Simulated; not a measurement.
## Notes on YBeGe

```xyz
6
Lattice="3.8288 0.0162 0.0036 1.8935 -4.8245 -0.0637 -0.0051 -0.0723 -5.4083" Properties=species:S:1:pos:R:3 pbc="T T T"
Y     1.9014   -1.9788   -4.1180
Y     3.8217   -2.8663   -1.4609
Ge    3.7276   -3.9316   -4.0716
Ge    1.8733   -1.0595   -1.4214
Be    5.6819   -4.7756   -0.1441
Be    0.0262   -0.0450   -2.6094
```

Method: PBE, spin-orbit coupling; PAW, plane waves to 420 eV, 5×4×4 (shifted by 0, 0.5, 0.5 steps) mesh, gaussian occupations (width 0.2741 eV), atoms fixed.

The state carries no moments; the state need not be the lowest.

Problem. Where is the largest force?

Solution. The largest is on Ge4: 2.45 eV/Å, components (0.27, 2.43, 0.13). It makes 72° with the line to a nearest neighbour, Be6 at 2.42 Å.

Problem. What happens at the Fermi level?

Solution. It is a metal, with about 3.4 states/eV a cell as the mean within 0.25 eV of the Fermi level, mostly Y d (50 %) and Ge p (33 %).

Problem. Is the cell too large or too small?

Solution. The pressure is 10.7 GPa (compression positive), so with the atoms held at these fractions the cell would first expand; the forces are large, so a full relaxation may end otherwise. The principal stresses 6.8, 10.1, 15.2 GPa differ, so its shape would change too.

Problem. Is it stable against the elements?

Solution. -0.25 eV an atom against the elements' usual phases (free molecules for gases, crystals otherwise, with no correction for O₂ or N₂), so it is bound against them; other compounds may still compete. Relaxing would lower it.

Origin: a known structure type with other elements, at an estimated volume, so it need not be a known compound. Caveats: the k mesh is coarse if the cell is a metal; atoms or cell far from equilibrium; wide smearing.

Run time: the run behind this (6 atoms in its input) took 48 s of wall time on 2 threads (processor not recorded). Command: `dft run input.yaml --threads 2 --pin off --max-ram 5120MiB --backend cpu --events-out ev --progress --plain --runs-dir out`. The program was a development build.
